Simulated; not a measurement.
WO3 under strain: ¹⁷O NMR of the central transition

Cell: a Materials Project structure (computed, not necessarily an observed phase), relaxed with PBE at fixed cell and then changed (x stretched by 2 %).

```
W O
1.0
     5.34131    0.00000    0.00000
     0.00000    5.23658    0.00000
     0.00000    0.00000    7.89916
W O
4 12
Cartesian
  0.0000 2.6183 1.7069
  0.0000 2.6183 5.6565
  2.6707 0.0000 2.2427
  2.6707 0.0000 6.1922
  1.5930 1.5618 5.9244
  4.2637 4.1801 1.9748
  1.5930 3.6748 1.9748
  1.0776 1.0565 1.9748
  4.2637 1.0565 5.9244
  3.7483 3.6748 5.9244
  1.0776 4.1801 5.9244
  3.7483 1.5618 1.9748
  0.0000 2.6183 7.8500
  2.6707 0.0000 3.9987
  0.0000 2.6183 3.9005
  2.6707 0.0000 0.0491
```

Atom numbers follow the list; atoms alike are taken as one site, whose name carries the number of the first.

Level of theory: DFT, PBE, plane waves and PAW, scalar-relativistic, 420 eV cutoff, Γ-centred 4×4×3 k-points, Fermi–Dirac smearing 0.02 eV.

¹⁷O has I = 5/2 and Q = -25.58 mb (Pyykkö 2018); at 11.7 T its Larmor frequency is ν₀ = 67.6 MHz. Only the quadrupole interaction is simulated: positions count from each site's isotropic chemical shift, and J coupling is left out, as are shift anisotropy and dipolar coupling, which fast spinning averages.

The O sites: O5 (atoms 5, 6, 7, 8, 9, 10, …; 2 W at 1.92–1.93 Å, angle 158°); O13 (atoms 13, 14, 15, 16; 2 W at 1.76–2.19 Å, angle 180°).

Fitted components of the simulated spectrum:

```
component  |C_Q| (MHz)     η
        A         1.01  0.32
        B         3.03  0.48
```

Task: Which site most likely gives which component?

Result: By the calculation, A is O13, B is O5. At O13 and O5 V_zz points along the line of its two bonds (within 12°) in each case. Like point charges on the first shell alone (each adding as 1/d³) would put O13 above O5: the covalent part of each bond and the atoms beyond the first shell count as well.

Without spin–orbit coupling the gradients at and beside W can be off by some per cent, at some sites by more. The atoms aren't relaxed in the changed cell (largest force 0.3 eV/Å).

Cost: the run behind this (16 atoms in its input) needed 48 s of wall time on one thread of Arm Neoverse N1. Launch command: `dft run input.yaml --threads 1 --pin off --max-ram 3072MiB --backend cpu --events-out ev --progress --plain --runs-dir out`. The host was shared, and the program was a development build.
